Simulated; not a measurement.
**FeBiO3 at a changed volume: ⁵⁷Fe Mössbauer parameters**

Cell: a COD entry, relaxed with PBE at fixed cell and then changed (volume scaled by 1.04, ions relaxed).

```yaml
crystal:
  lattice:
    - [2.82136, 1.62891, 2.32780]
    - [-2.82136, 1.62891, 2.32780]
    - [0.00000, -3.25782, 2.32780]
  atoms:
    - { symbol: Fe, position: [0.50000, 0.50000, 0.50000] }
    - { symbol: Bi, position: [0.00000, 0.00000, 0.00000] }
    - { symbol: O, position: [0.00000, 0.50000, 0.50000] }
    - { symbol: O, position: [0.50000, 0.00000, 0.50000] }
    - { symbol: O, position: [0.50000, 0.50000, 0.00000] }
```

Sites (sets of like atoms) are named by element and the number of their first atom in this list.

Method: Kohn–Sham DFT, PBE, plane waves and PAW, scalar-relativistic, collinear spin, 420 eV cutoff, Γ-centred 12×12×12 k-points, Fermi–Dirac smearing 0.05 eV. Start moments as typed (μB): 5 on each Fe, none on the rest. The program fits them to the shells of the files, so those used differ somewhat.

Isomer shifts (against α-Fe) follow from the electron density at the nucleus, δ = α(ρ − ρ₀), with α = -0.366 mm s⁻¹ a₀³ and ρ₀ = 14904.00 a₀⁻³ from a line fitted to 10 measured compounds at this level of theory (rms miss 0.11 mm/s). ΔE_Q = ½eQV_zz(1 + η²/3)^½ with Q = 0.160 b for the 14.4 keV state. B_c is the Fermi-contact field along the atom's own moment; orbital and dipolar fields are not included.

Q: Where do the absorption lines lie when the magnetic splitting is averaged out (above the ordering temperature, with the gradients of this state)?

A: Fe (1 atom a cell): δ = 0.53, |ΔE_Q| = 0.00 mm/s, a single line at 0.53 mm/s.

Q: And the six lines of Fe from the contact field alone, leaving the quadrupole term aside?

A: With |B_c| = 15.1 T and nuclear moments 0.090604 and -0.15532 μN the lines lie at -1.90, -0.88, 0.15, 0.92, 1.94, 2.97 mm/s, in the ratio 3:2:1:1:2:3 for a powder.

The run finds no gap above 0.1 eV (a metal, or nearly one), so the gradients can move by 10 % or more with the k-mesh. Semilocal functionals can leave a metal where correlation in the d or f shell opens a gap in the real compound, and that would change the values at and beside Fe. At this changed cell the PBE pressure is -13 GPa. Measured BiFeO3 orders antiferromagnetically, but in this run all moments are parallel, as the start or the cell imposes: fields and spin densities carried over to other atoms belong to this order alone, and gaps, moments and gradients can differ too. Semilocal functionals underestimate the core's spin polarisation, so contact fields of ionic iron come out too small in magnitude. On Fe B_c is a small difference of large parts, and can be wrong severalfold and even in sign.

Run time: the run behind this (5 atoms in its input) took 49 s of wall time on one thread of Intel Xeon 6975P-C (Granite Rapids), with a peak memory of 0.99 GiB. Launch command: `dft run input.yaml --threads 1 --pin off --max-ram 3072MiB --backend cpu --events-out ev --progress --plain --runs-dir out`. The host was shared, so the time is rough. The program was a development build.
